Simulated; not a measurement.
Input

```yaml
crystal:
  lattice:
    - [3.5070808818, 0.0, 0.0]
    - [-1.7535404409, 3.0372211367, 0.0]
    - [0.0, 0.0, 5.4772888218]
  atoms:
    - { symbol: Lu, position: [0.3333333333, 0.6666666667, 0.25] }
    - { symbol: Lu, position: [0.6666666667, 0.3333333333, 0.75] }
hamiltonian:
  xc: pbe
  pseudopotentials:
    kind: paw
    paw:
      Lu: "pseudopotentials/Lu.paw"
basis:
  ecutwfc: 420
  fft_grid_basis: typed
kpoints:
  mp_grid: { grid: [5, 5, 3], shift: [0, 0, 0] }
magnetization:
  spin_polarized: false
scf:
  occupations: { method: fermi_dirac, width: 0.1 }
```

Output

```
band count auto-derived: 31 (N_el = 50.0; filled up to band 25; 30 by the electrons, moments and atoms)
Engine: dft, x86_64-unknown-linux-gnu
Pseudopotentials: kind: paw
Pseudopotential: Lu, paw, valence charge 25, recommended cutoff 420 eV (normal) 
Functional definition: PBE
  parameter kappa = 0.804
  parameter beta = 0.06672455060314922
  exchange = pbe_x(kappa = kappa, mu = beta*pi^2/3)
  correlation = pbe_c(beta = beta)
Crystal: 2 atoms, lattice volume = 58.343 Å³
Basis set: ecut = 420 eV, 1105 PW (Γ)
Bands: 31, of which v1, the nominal top of the filled ones, is band 25 counted from 1 (24 counted from 0)
Symmetry: 24 space group operations
Space group: P63/mmc (ITA 194), of the structure as read, at distance tolerance 3.9e-5 Å
k-points: 10 of 75
Non-local potential: Lu, projectors of the file, l = 0: 3, l = 1: 2, l = 2: 2, l = 3: 3
PAW form: soft (Blöchl's): semilocal exchange-correlation on the pseudo side does not see the compensation charge
PAW one-centre angular grid: Lu, 590 points (default); XC on 64 Gauss nodes
Initial density: superposition of atomic densities (neutral atoms: chi_scale 0, normalization atom), corrected by the library's trained network
Initial wavefunctions: pseudopotential atomic-orbital guess
Functional: x = pbe(κ = 0.804, μ = 0.2195149727645171), c = pbe(β = 0.06672455060314922)
SCF iter   1: F=—  HF=-29464.879356 eV  |F-HF|=—  |Δ(HF+E_count)|=         —  Δρ=2.12e-3  dr2=1.88e-3  ethr=1.77e-3  ⟨swp⟩=5.3  Hψ=1302  notcnv=0
SCF iter   2: F=—  HF=-29464.873727 eV  |F-HF|=—  |Δ(HF+E_count)|=   5.63e-3  Δρ=2.07e-3  dr2=1.98e-3  ethr=3.75e-6  ⟨swp⟩=3.3  Hψ=917  notcnv=0
SCF iter   3: F=—  HF=-29464.871612 eV  |F-HF|=—  |Δ(HF+E_count)|=   2.12e-3  Δρ=1.11e-3  dr2=6.48e-4  ethr=3.75e-6  ⟨swp⟩=2.9  Hψ=721  notcnv=0
SCF iter   4: F=—  HF=-29464.871516 eV  |F-HF|=—  |Δ(HF+E_count)|=   9.56e-5  Δρ=4.50e-4  dr2=1.17e-4  ethr=1.30e-6  ⟨swp⟩=2.1  Hψ=582  notcnv=0
SCF iter   5: F=—  HF=-29464.871499 eV  |F-HF|=—  |Δ(HF+E_count)|=   1.73e-5  Δρ=6.51e-5  dr2=2.78e-6  ethr=2.35e-7  ⟨swp⟩=2.0  Hψ=512  notcnv=0
SCF iter   6: F=—  HF=-29464.871499 eV  |F-HF|=—  |Δ(HF+E_count)|=   5.96e-9  Δρ=1.49e-5  dr2=6.00e-8  ethr=2.00e-10  ⟨swp⟩=3.7  Hψ=1472  notcnv=0
SCF iter   7: F=—  HF=-29464.871497 eV  |F-HF|=—  |Δ(HF+E_count)|=   1.54e-6  Δρ=1.14e-5  dr2=2.53e-8  ethr=1.20e-10  ⟨swp⟩=4.7  Hψ=1141  notcnv=0
SCF iter   8: F=-29464.871497 eV  HF=-29464.871497 eV  |F-HF|=3.31e-8  |Δ(HF+E_count)|=   6.17e-7  Δρ=1.79e-6  dr2=1.35e-9  ethr=5.06e-11  ⟨swp⟩=4.9  Hψ=1212  notcnv=0
SCF 1 converged in 8 iterations: F = -29464.871497 eV  dr2 = 1.35e-9
SCF converged after 8 iterations
Free energy (F): -29464.871497 eV
Harris-Foulkes:  -29464.871497 eV  (|F-HF|=3.31e-8)
Internal energy: -29464.735543 eV  (E = F + TS)
E sigma→0 (E₀):  -29464.803520 eV
Entropy (-TS):   -0.135954 eV (-67.977 meV/atom)
Fermi energy:    13.671065 eV
--- Per-component energies (eV) ---
  E_band       = -8.711958
  E_kinetic    = 835.764527
  E_local      = -13469.772526  (includes V_loc(G=0)·N_el)
  E_nonlocal   = 1153.212905
  E_hartree    = 5641.497047
  E_xc         = -435.444221
  E_vxc        = -515.323823  (∫ρ·V_xc dr)
  E_paw        = -14748.654287  (= ΣΔE_a)
  E_vpaw       = 704.409344  (= ΣTr[D̂ρ^β])
  E_aug_tail   = 0.000069  (compensation charges beyond the density's cutoff)
  E_ewald      = -8441.339057
  E_smearing   = -0.135954  (= −TS)
  E_closure    = -0.000000  (closes the sum)
  Σ components = -29464.871497   (vs F -29464.871497, Δ=0.00e0)
```

Run time: the run behind this (2 atoms in its input) needed 0.4 s (wall time) on 4 threads (processor not recorded). The program was a development build.
